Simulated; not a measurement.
# Guessed and relaxed cells of ErRu2C

The cell of ErRu2C is invented: random cell by space group and Wyckoff sites (P-3m1, No. 164). Lengths were set from tabulated atomic sizes, so they are only a guess.

start.xyz

```xyz
4
Lattice="4.0991 0.0000 0.0000 -2.0495 3.5499 0.0000 0.0000 0.0000 4.4637" Properties=species:S:1:pos:R:3 pbc="T T T"
Er    0.0000    0.0000    2.2318
Ru    0.0000    2.3666    4.4373
Ru    2.0495    1.1833    0.0264
C     0.0000    0.0000    0.0000
```

Level of theory: DFT PBE, scalar-relativistic, plane waves, PAW, and for the lanthanide a 4f-in-core norm-conserving potential. Cutoff 770 eV, Gaussian smearing, Γ-centred meshes. Cell and atoms relax first on a coarse mesh and then on a finer one. In between, the cell is made exact in the group found at 0.06 Å. In metals the finer mesh still leaves noise of several meV/atom or more. The steps can't lower the symmetry of their start. No spin polarisation.

end.xyz

```xyz
4
Lattice="4.0775 0.0000 0.0000 -2.0388 3.5313 0.0000 0.0000 0.0000 4.6425" Properties=species:S:1:pos:R:3 pbc="T T T"
Er    0.0000    0.0000    2.3212
Ru    0.0000    2.3542    0.0000
Ru    2.0388    1.1771    0.0000
C     0.0000    0.0000    0.0000
```

The symmetry goes from P-3m1 (No. 164) to P6/mmm (No. 191). The volume per atom grows by 2.9 %, from 16.2 to 16.7 Å³. The shortest distance goes from 2.23 Å (Er–C) to 2.32 Å (Er–C).

```
Volume per atom                             : 16.71 Å³
Density                                     : 9.47 g/cm³
Energy over the elements                    : +0.34 eV/atom
Gap on the 12×12×10 mesh of the 4-atom cell : 0 eV (a metal)
```

Energies over the elements count from the elements' standard structures at the same level, with no fitted energy shifts. It can't be a ground state, since the elements alone are lower.

The last run used Gaussian smearing of 0.10 eV. The cell is a metal run without spin; a magnetic state may lie lower. The reference form of C is held partly by dispersion forces, which this level lacks. A structure relaxed within its symmetry needn't be a true minimum. In all, the 3 runs took 4.7 min on 1 thread of Arm Neoverse N1 (shared host). Another cell of ErRu2C relaxed alike, in Pmmm, lies 194 meV/atom lower, so this cell isn't the stable form at this level.

The lanthanide is trivalent by construction, without f bands, f moments or other valences. The reference runs of the other elements, and any phases without the lanthanide, used 420 eV, which shifts energies against them by under 10 meV/atom. The lanthanide's reference is the lowest of its hcp, dhcp and fcc cells.
